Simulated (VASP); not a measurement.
Wanted: the native input for a VASP 6.6.1 run.

```yaml
Task: relaxation of cell and atoms
Functional: PBE
Potentials_or_basis: VASP PAW PBE potentials, release 64 (Ti_sv, C)
Cutoff: 520 eV
k_mesh: 4 × 4 × 4
Occupations: gaussian, width 0.15 eV
Spin: no spin polarisation
Further_INCAR_settings: PREC = Normal; ALGO = Fast; EDIFF = 0.0001; IBRION = 2; EDIFFG = -0.08; NSW = 24; ISIF = 3
```

The structure of TiC3 lies in POSCAR:

```
TiC3
1.0
   -2.8228368400      2.8228368400      3.2761939300
    2.8228368400     -2.8228368400      3.2761939300
    2.8228368400      2.8228368400     -3.2761939300
Ti C
2 6
Direct
    0.0000000000      0.0000000000      0.0000000000
    0.5000000000      0.5000000000      0.0000000000
    0.6359399900      0.1359399900      0.7718799700
    0.1359399900      0.3640600100      0.5000000000
    0.3640600100      0.8640600200      0.2281200300
    0.8640600200      0.6359399900      0.5000000000
    0.2500000000      0.2500000000      0.0000000000
    0.7500000000      0.7500000000      0.0000000000
```

The cell was built by a generator and needn't be a form met in nature.

These files were run (other wordings do the same):

INCAR

```
PREC     = Normal         # precision mode
ENCUT    = 520            # plane-wave cutoff, eV
EDIFF    = 1E-4           # SCF threshold, eV
ISMEAR   = 0              # smearing method
SIGMA    = 0.15           # smearing width, eV
LREAL    = F              # projectors in reciprocal space
LASPH    = T              # aspherical terms in the spheres
NELM     = 60             # most SCF steps
ALGO     = Fast           # electronic algorithm
ISIF     = 3              # what is computed and relaxed
LWAVE    = F              # write WAVECAR
LCHARG   = F              # write CHGCAR
GGA      = PE             # functional
IBRION   = 2              # ionic algorithm
NSW      = 24             # ionic steps
EDIFFG   = -0.08          # ionic threshold
```

KPOINTS

```
Automatic mesh
0
Gamma
  4 4 4
```

Potentials or basis: VASP PAW PBE potentials, release 64 (Ti_sv, C).

Launch:

```sh
$ cat potpaw_PBE.64/Ti_sv/POTCAR potpaw_PBE.64/C/POTCAR > POTCAR
$ mpirun -np 1 vasp_std > vasp.out
```

Results of the run:

```json
{
  "Relaxed volume": "13.57 Å³/atom",
  "Relaxed cell": "a = 5.433 Å, b = 5.433 Å, c = 5.433 Å, α = 122.60°, β = 122.60°, γ = 85.55°",
  "Space group after relaxing (to 0.05 Å)": "I4/mcm (No. 140)",
  "Energy gained by relaxing": "1783.6 meV/atom",
  "Ionic steps": "15",
  "Pressure after relaxing": "0.0 GPa",
  "Largest force after relaxing": "0.053 eV/Å",
  "Band gap on the k mesh": "none (metal or under the smearing width)"
}
```

Caveat: the k mesh is coarse (spacing up to 0.39 Å⁻¹), so the values aren't converged.

Run time: 6 min on 1 thread of Intel(R) Xeon(R) Platinum 8488C (Sapphire Rapids) (shared host), peak memory 0.18 GiB.
